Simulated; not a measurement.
**Hf2CS2: the cell at several levels of theory**

An exercise on one series of results from a longer session: the logs are not shown, and one member is left open.

The runs shown are made with an electronic-structure code. PAW datasets, plane waves, zero pressure. The cell comes from a prototype generator: it can be a known phase or a hypothetical one. Spin polarisation is off.

## The system as given

In-plane lattice: a = 3.540 Å, b = 3.540 Å, γ = 120.0°; thickness between the outer nuclei 4.70 Å. Around C lie 6 Hf at 2.40 Å; around Hf lie 3 S at 2.32 Å and 3 C at 2.40 Å; around S lie 3 Hf at 2.32 Å.

Structure file:

```
CELL_PARAMETERS angstrom
3.54015 0.00000 0.00000
-1.77007 3.06586 0.00000
0.00000 0.00000 20.00000
ATOMIC_POSITIONS crystal
C 0.00000 0.00000 0.50000
Hf 0.33333 0.66667 0.56250
Hf 0.66667 0.33333 0.43750
S 0.66667 0.33333 0.61750
S 0.33333 0.66667 0.38250
```
Two periodic directions, a and b.

The first run:

Contents of input.yaml:

```yaml
crystal:
  lattice:
    - [3.5401485, 0.0, 0.0]
    - [-1.77007425, 3.0658585342, 0.0]
    - [0.0, 0.0, 20.0]
  atoms:
    - { symbol: C, position: [0.0, 0.0, 0.5] }
    - { symbol: Hf, position: [0.3333333333, 0.6666666667, 0.5625] }
    - { symbol: Hf, position: [0.6666666667, 0.3333333333, 0.4375] }
    - { symbol: S, position: [0.6666666667, 0.3333333333, 0.6175] }
    - { symbol: S, position: [0.3333333333, 0.6666666667, 0.3825] }
  periodic: [true, true, false]
kpoints:
  mp_grid: { grid: [12, 12, 1] }
hamiltonian:
  xc: pbe
scf:
  occupations: { method: fermi_dirac, width: 0.02 }
relax:
  f_tol: 0.005
  cell: {}
```

Run with:

```
> dft run input.yaml --threads 4 --pin off --max-ram 5529MiB --backend cpu --events-out ev --progress --plain --runs-dir out
```

Steps of the session up to this table: Relaxation with PBE; r2SCAN: cell and atoms; Relaxation with PBEsol; Relaxation with LDA.

One of the session's tables, all rows but one given; the rest of the session is left out.

```
 level  a (Å)  area (Å²/atom)
   PBE      ?               ?
r2SCAN  3.447           2.058
PBEsol  3.393           1.994
   LDA  3.363           1.959
```

Estimate the missing values for PBE.

The run gave: a (Å): 3.439; area (Å²/atom): 2.048. In the column «a (Å)» it lies between PBEsol (3.393) and r2SCAN (3.447).

What this shows: From the start to the first minimum the area moved by -5.7 %. The area runs from LDA (least) to r2SCAN (most), a spread of 5.1 %, or 2.5 % in length if all axes shared it alike. LDA's area lies 4.4 % below PBE's.

Limits of these values: Warnings in the runs' records: slab cell height set, xc potential rough in thin density.

Wall time of the runs with 5 atoms in the input: PBEsol relaxation, 35 s; LDA relaxation, 40 s; PBE relaxation, 51 s; r2SCAN relaxation, 74 s. They ran on 4 threads of Intel Xeon at 2.8 GHz (Skylake/Cascade Lake). The times give a sense of scale, and aren't a controlled comparison. The hosts were shared with other jobs. The program was a development build.
